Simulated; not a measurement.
Molecular dynamics on a 2×2×2 supercell (32 atoms) of AlN (NiAs type), relaxed with r2SCAN. Forces come from PBEsol: a Nosé-Hoover thermostat at fixed volume, 300 K, steps of 2 fs. Classical nuclei, no spin polarisation; a few dozen steps show the first response, not equilibrium. The structure comes from a prototype and may be hypothetical.

```yaml
crystal:
  lattice:
    - [5.6657062289, -1.0e-10, 0.0]
    - [-2.8328531144, 4.9066455246, 0.0]
    - [0.0, 0.0, 9.6820216805]
  atoms:
    - { symbol: Al, position: [0.0, 0.0, 0.0] }
    - { symbol: Al, position: [0.0, 0.0, 0.25] }
    - { symbol: "N", position: [0.1666666667, 0.3333333333, 0.125] }
    - { symbol: "N", position: [0.3333333333, 0.1666666667, 0.375] }
    - { symbol: Al, position: [0.0, 0.0, 0.5] }
    - { symbol: Al, position: [0.0, 0.0, 0.75] }
    - { symbol: "N", position: [0.1666666667, 0.3333333333, 0.625] }
    - { symbol: "N", position: [0.3333333333, 0.1666666667, 0.875] }
    - { symbol: Al, position: [0.0, 0.5, 0.0] }
    - { symbol: Al, position: [0.0, 0.5, 0.25] }
    - { symbol: "N", position: [0.1666666667, 0.8333333333, 0.125] }
    - { symbol: "N", position: [0.3333333333, 0.6666666667, 0.375] }
    - { symbol: Al, position: [0.0, 0.5, 0.5] }
    - { symbol: Al, position: [0.0, 0.5, 0.75] }
    - { symbol: "N", position: [0.1666666667, 0.8333333333, 0.625] }
    - { symbol: "N", position: [0.3333333333, 0.6666666667, 0.875] }
    - { symbol: Al, position: [0.5, 0.0, 0.0] }
    - { symbol: Al, position: [0.5, 0.0, 0.25] }
    - { symbol: "N", position: [0.6666666667, 0.3333333333, 0.125] }
    - { symbol: "N", position: [0.8333333333, 0.1666666667, 0.375] }
    - { symbol: Al, position: [0.5, 0.0, 0.5] }
    - { symbol: Al, position: [0.5, 0.0, 0.75] }
    - { symbol: "N", position: [0.6666666667, 0.3333333333, 0.625] }
    - { symbol: "N", position: [0.8333333333, 0.1666666667, 0.875] }
    - { symbol: Al, position: [0.5, 0.5, 0.0] }
    - { symbol: Al, position: [0.5, 0.5, 0.25] }
    - { symbol: "N", position: [0.6666666667, 0.8333333333, 0.125] }
    - { symbol: "N", position: [0.8333333333, 0.6666666667, 0.375] }
    - { symbol: Al, position: [0.5, 0.5, 0.5] }
    - { symbol: Al, position: [0.5, 0.5, 0.75] }
    - { symbol: "N", position: [0.6666666667, 0.8333333333, 0.625] }
    - { symbol: "N", position: [0.8333333333, 0.6666666667, 0.875] }
kpoints:
  mp_grid: { grid: [6, 6, 2] }
hamiltonian:
  xc: pbesol
scf:
  occupations: { method: fermi_dirac, width: 0.026 }
md:
  ensemble: nvt_nose_hoover
  temperature: 300
  timestep: 2.0
  n_steps: 20
  initial_velocities: maxwell_boltzmann
  seed: 5924
```

Command: `dft run input.yaml --threads 4 --pin off --max-ram 3686MiB --backend cpu --events-out ev --progress --plain --runs-dir out`. It ended after 7.6 min on 4 threads of Arm Neoverse N1, on a shared host, load about 0.7 per core; peak host memory 1.8 GiB.

```tsv
step	t (fs)	T (K)	free energy F from step 0 (meV/atom)	kinetic energy (meV/atom)	largest force (eV/Å)
0	0	300	0.0	37.6	0.00
1	2	288	1.5	36.1	0.52
2	4	254	5.8	31.9	1.02
3	6	206	12.0	25.8	1.47
4	8	152	18.8	19.0	1.83
5	10	103	25.1	12.8	2.06
6	12	67	29.6	8.3	2.14
7	14	49	31.9	6.1	2.05
8	16	50	31.7	6.2	1.80
9	18	66	29.7	8.2	1.62
10	20	92	26.5	11.5	1.51
11	22	120	22.9	15.1	1.38
12	24	147	19.6	18.4	1.40
13	26	169	16.9	21.2	1.40
```

The temperature starts at 300 K, is lowest at step 7 (49 K, 14 fs) and ends at 169 K. The thermostat hasn't had time to restore it. The atoms start on their lattice sites with kinetic energy alone, so much of it first passes into potential energy. By the last step the atoms have moved 0.06 Å in the root mean square, the drift of the whole cell taken out, 0.11 Å at most. The job's limit cut the run after 13 of 20 steps.

Positions (Å) and forces (eV/Å) at step 13:
```
Al   0.022   0.040   0.005    -0.016  -0.175  -0.330
Al   0.011  -0.047   2.435    -0.123   0.488  -0.283
N    0.004   1.670   1.166     0.159  -0.309   0.701
N    1.463   0.828   3.598    -0.697  -0.208   0.570
Al  -0.103   0.031   4.857     0.913  -0.378  -0.033
Al   0.026   0.042   7.262     0.113  -0.255   0.641
N    0.034   1.643   6.083    -0.471  -0.161  -0.711
N    1.487   0.830   8.417    -0.885   0.137   0.630
Al  -1.421   2.432   0.017     0.015   0.353  -0.785
Al  -1.409   2.453   2.410     0.040   0.120  -0.046
N   -1.434   4.128   1.184     0.276  -0.488   0.565
N    0.002   3.295   3.598    -0.138  -0.549   0.383
Al  -1.447   2.479   4.830     0.213  -0.103   0.129
Al  -1.472   2.447   7.252     0.575   0.187   0.746
N   -1.423   4.063   6.023    -0.223   0.349   0.013
N   -0.001   3.291   8.467     0.012  -0.369   0.025
Al   2.864  -0.063   0.019    -0.189   0.727  -0.799
Al   2.830   0.012   2.437     0.288   0.160  -0.726
N    2.839   1.663   1.218     0.041  -0.249   0.175
N    4.284   0.871   3.627    -0.350  -0.584   0.117
Al   2.820  -0.083   4.818    -0.102   0.608   0.299
Al   2.836  -0.001   7.214    -0.203   0.087   1.385
N    2.886   1.589   6.073    -0.706   0.652  -0.837
N    4.256   0.817   8.526     0.245   0.116  -0.697
Al   1.444   2.457  -0.002     0.042  -0.041  -0.267
Al   1.406   2.432   2.428     0.044   0.451  -0.319
N    1.416   4.095   1.254     0.101  -0.012  -0.249
N    2.803   3.296   3.669     0.283  -0.283  -0.236
Al   1.449   2.371   4.859    -0.074   0.443  -0.181
Al   1.386   2.511   7.259     0.319  -0.513   0.727
N    1.388   4.083   6.068     0.491   0.064  -0.560
N    2.833   3.310   8.467     0.005  -0.268  -0.047
```
